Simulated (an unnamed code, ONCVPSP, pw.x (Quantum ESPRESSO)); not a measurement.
# pw.x on diamond Ga: one setting changed

Potential: optimised norm-conserving Vanderbilt (ONCV), ONCVPSP 4.0.1.1 (patched build), PBEsol; core [Ar] 3d10, reference 4s2 4p1; waves: 4s: rc 2.05 bohr, ncon 3, nbas 7, qcut 2.7 1/bohr, 2 projectors, debl 0.3 Ha; 4p: rc 2.70 bohr, ncon 4, nbas 8, qcut 3 1/bohr, 2 projectors, debl 2.2 Ha; d scattering state at 0.26 Ha: rc 2.30 bohr, ncon 4, nbas 7, qcut 4.6 1/bohr, 2 projectors, debl 3.7 Ha; local part: polynomial inside 1.55 bohr (lpopt 5, dvloc0 4 Ha); core correction: none. In the s channel the program set the typed energies aside and used -0.329, 0.250 Ha.

The reference run (k-mesh 8³, cutoffs 85/340 Ry, Fermi–Dirac 0.01 Ry, mixing_beta 0.4, conv_thr 1e-9, no spin) gives -0.25 GPa at 23.910 Å³/atom, where all-electron LAPW gives -0.01 GPa. This run, with its own iteration cap, changes tot_charge to -2, a wrong or extreme entry chosen on purpose.

```
&control
  calculation='scf', prefix='x', pseudo_dir='./', outdir='./tmp', tstress=.true., disk_io='none'
/
&system
  ibrav=0, nat=2, ntyp=1, ecutwfc=85, ecutrho=340, nbnd=10,
  occupations='smearing', smearing='fd', degauss=0.01, tot_charge=-2
/
&electrons
  conv_thr=1e-09, mixing_beta=0.4, electron_maxstep=70
/
ATOMIC_SPECIES
Ga 1.0 Ga.UPF
CELL_PARAMETERS angstrom
  0.00000000 2.88088900 2.88088900
  2.88088900 0.00000000 2.88088900
  2.88088900 2.88088900 0.00000000
ATOMIC_POSITIONS crystal
Ga 0.0000 0.0000 0.0000
Ga 0.2500 0.2500 0.2500
K_POINTS automatic
8 8 8 0 0 0
```

```bash
pw.x < Ga.scf.in > Ga.scf.out
```

Problem. How does the run end?

Solution. It converges in 6 iterations; the free energy moves by +3.75 eV/atom and the pressure by +49.76 GPa. The cell is charged against a uniform background, so energy and pressure depend on the zero of the potential and are not those of the crystal.

```
Message from routine setup:
     using ibrav=0 with symmetry is DISCOURAGED, use correct ibrav instead
     lattice parameter (alat)  =       7.6991  a.u.
     unit-cell volume          =     322.7054 (a.u.)^3
     number of electrons       =         8.00
     number of Kohn-Sham states=           10
     kinetic-energy cutoff     =      85.0000  Ry
     charge density cutoff     =     340.0000  Ry
     scf convergence threshold =      1.0E-09
     Exchange-correlation= PBESOL
     number of k points=    29  Fermi-Dirac smearing, width (Ry)=  0.0100
     iteration #  1     ecut=    85.00 Ry     beta= 0.40
     total energy              =      -8.31532316 Ry
     estimated scf accuracy    <       0.02804295 Ry
     iteration #  2     ecut=    85.00 Ry     beta= 0.40
     total energy              =      -8.31404889 Ry
     estimated scf accuracy    <       0.00720391 Ry
     iteration #  3     ecut=    85.00 Ry     beta= 0.40
     total energy              =      -8.31449941 Ry
     estimated scf accuracy    <       0.00036115 Ry
     iteration #  4     ecut=    85.00 Ry     beta= 0.40
     total energy              =      -8.31451625 Ry
     estimated scf accuracy    <       0.00000010 Ry
     iteration #  5     ecut=    85.00 Ry     beta= 0.40
     total energy              =      -8.31451729 Ry
     estimated scf accuracy    <          6.8E-09 Ry
     iteration #  6     ecut=    85.00 Ry     beta= 0.40
     the Fermi energy is     5.0215 ev
!    total energy              =      -8.31451730 Ry
     estimated scf accuracy    <          3.7E-10 Ry
     smearing contrib. (-TS)   =      -0.00212999 Ry
     The total energy is F=E-TS. E is the sum of the following terms:
     one-electron contribution =       4.32393883 Ry
     hartree contribution      =       0.64038312 Ry
     xc contribution           =      -4.37142450 Ry
     ewald contribution        =      -8.90528475 Ry
     convergence has been achieved in   6 iterations
          total   stress  (Ry/bohr**3)                   (kbar)     P=      495.08
     Message from routine punch:
     Nothing written, as per user request (disk_io='none')
```

The run took about 29 s on one core of a shared host (Neoverse-N1, 64 threads, 124 GiB, load 59).

Quantum ESPRESSO was version 7.5.
